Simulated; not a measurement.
What a trial cell of Mo3N relaxes into

Computed with an electronic-structure code, DFT PBE, scalar-relativistic, plane waves, PAW. Cutoff 420 eV, Γ-centred k mesh, Gaussian smearing, no spin polarisation in the final step.

Mo3N was placed on the A15 structure type (Pm-3n, No. 223), with N in place of Si, Mo in place of Cr, at a guessed volume.

```
Mo N
1.0
     4.73544    0.00000    0.00000
     0.00000    4.73544    0.00000
     0.00000    0.00000    4.73544
Mo N
6 2
Direct
  0.00000 0.50000 0.25000
  0.00000 0.50000 0.75000
  0.25000 0.00000 0.50000
  0.75000 0.00000 0.50000
  0.50000 0.75000 0.00000
  0.50000 0.25000 0.00000
  0.00000 0.00000 0.00000
  0.50000 0.50000 0.50000
```

Cell and atoms relax at zero pressure; the relaxation can't lower the symmetry of the start.

Formation energies are uncorrected and refer to the elements' standard structures at the same level (N₂ as a molecule).

What does it relax into?

It keeps Pm-3n (No. 223). The result has the A15 structure. Conventional cell: a = 4.751 Å. Around Mo lie 2 Mo at 2.38 Å, 4 N at 2.66 Å and 8 Mo at 2.91 Å; N is coordinated by 12 Mo at 2.66 Å.

```cif
data_structure
_symmetry_space_group_name_H-M 'Pm-3n'
_symmetry_Int_Tables_number 223
_cell_length_a 4.7510
_cell_length_b 4.7510
_cell_length_c 4.7510
_cell_angle_alpha 90.000
_cell_angle_beta 90.000
_cell_angle_gamma 90.000
_cell_volume 107.24
loop_
_atom_site_label
_atom_site_type_symbol
_atom_site_symmetry_multiplicity
_atom_site_Wyckoff_symbol
_atom_site_fract_x
_atom_site_fract_y
_atom_site_fract_z
_atom_site_occupancy
Mo1 Mo 6 c 0.00000 0.50000 0.25000 1
N1 N 2 a 0.00000 0.00000 0.00000 1
```

What are its volume, energy, density and gap?

The volume per atom is 13.41 Å³, the density is 9.35 g/cm³ and the energy over the elements is 0.94 eV/atom. The gap on the 8×8×8 mesh is 0 eV (a metal).

The final run used a 8×8×8 mesh on its 8-atom cell and 0.10 eV smearing. For metals, differences of a few meV/atom aren't resolved. Symmetry constrained the relaxation, so the result can be a saddle point.

Cost: 2 runs of about 1.1 core-minutes in all, on Arm Neoverse V2 (shared hosts).